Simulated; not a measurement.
## Structure search for Rb3YP2

Level of theory: DFT PBE, scalar-relativistic, plane waves, PAW. All cells share a 420 eV cutoff and Γ-centred k meshes spaced at most about 0.3 Å⁻¹ (about 0.25 or finer for metals, 2π included). No spin polarisation.

The zero of energy is the elements' standard structures at the same level; no fitted shifts are applied. The references include black phosphorus.

These are static total energies at zero pressure. The comparison covers the computed candidates alone. Kohn–Sham gaps at this level usually fall short of measured ones. The reference form of P is held partly by dispersion forces, which this level lacks.

Invented guesses were relaxed alike, and ends that match in structure were merged. ΔE counts from the first row. Coordination counts P atoms around Rb and Y (those within 1.25 times the shortest such distance or 1.15 times the sum of covalent radii, 1.27 where that leaves under three; a plus sign parts nearer from farther groups; the shortest distance is added where it exceeds 1.18 times the sum of covalent radii; a slash parts the counts of unlike sites). The ends were matched against large subsets of the Crystallography Open Database and the Materials Project, so a missing match doesn't prove that a structure is unreported.

```tsv
#	reached from	type and space group	atoms	Å³/atom	coordination	ΔE (meV/atom)	gap on mesh (eV)	in databases
1	a cell proposed by chemical analogy	Ibam (No. 72)	12	37.3	Rb 2+2/4, Y 4	0	0.98	no match
2	a cell proposed by chemical analogy	P-3m1 (No. 164)	6	46.0	Rb 3/6 from 7.2 Å, Y 6	193	0.00	no match
3	Rb/Y ordered on a cell of HfAs and P/vacancy on As	P3m1 (No. 156)	6	45.8	Rb 3/4 from 6.9 Å, Y 6	233	0.00	no match
```

The lowest: Space group Ibam (No. 72), orthorhombic, a = 7.801 Å, b = 15.362 Å, c = 7.468 Å. Rb on a site of symmetry 222 has 4 P at 3.45 Å, 4 Rb at 3.68–3.73 Å and 2 Y at 3.90 Å; Rb on a site of symmetry 2 is surrounded by 2 P at 3.42 Å, 5 Rb at 3.68–3.91 Å, 2 P at 3.77 Å and 1 Y at 4.00 Å; Y has 4 P at 2.80 Å, 2 Y at 3.73 Å and 4 Rb at 3.90–4.00 Å; P is surrounded by 2 Y at 2.80 Å, 4 Rb at 3.42–3.45 Å and 2 Rb at 3.77 Å. Its energy over the elements is −0.618 eV/atom. It lies below the elements, which doesn't yet make it stable against other compounds or structures. An observed structure of this formula, if there is one, may be missing.

```cif
data_structure
_symmetry_space_group_name_H-M 'Ibam'
_symmetry_Int_Tables_number 72
_cell_length_a 7.8014
_cell_length_b 15.3616
_cell_length_c 7.4682
_cell_angle_alpha 90.000
_cell_angle_beta 90.000
_cell_angle_gamma 90.000
_cell_volume 895.00
loop_
_atom_site_label
_atom_site_type_symbol
_atom_site_symmetry_multiplicity
_atom_site_Wyckoff_symbol
_atom_site_fract_x
_atom_site_fract_y
_atom_site_fract_z
_atom_site_occupancy
Rb1 Rb 4 b 0.50000 0.00000 0.75000 1
Rb2 Rb 8 g 0.50000 0.76049 0.75000 1
Y1 Y 4 a 0.00000 0.00000 0.75000 1
P1 P 8 j 0.81644 0.90095 0.00000 1
```

The second: Space group P-3m1 (No. 164), trigonal, a = 4.440 Å, c = 16.159 Å. Rb on a site of symmetry -3m has 6 Rb at 4.44 Å and 6 Rb at 5.33 Å; around Rb on a site of symmetry 3m lie 3 P at 3.31 Å, 3 Y at 4.26 Å, 6 Rb at 4.44 Å, 1 P at 4.71 Å and 3 Rb at 5.33 Å; Y is surrounded by 6 P at 2.88 Å, 6 Rb at 4.26 Å and 6 Y at 4.44 Å; P is surrounded by 3 Y at 2.88 Å, 3 Rb at 3.31 Å and 3 P at 3.67 Å. Counting P atoms around Rb and Y, the first has Rb 2+2/4, Y 4 and the second has Rb 3/6 from 7.2 Å, Y 6. Cells relaxed within their symmetry can be saddle points. Some types were kept out of the candidates beforehand, so the set may lack a known form.
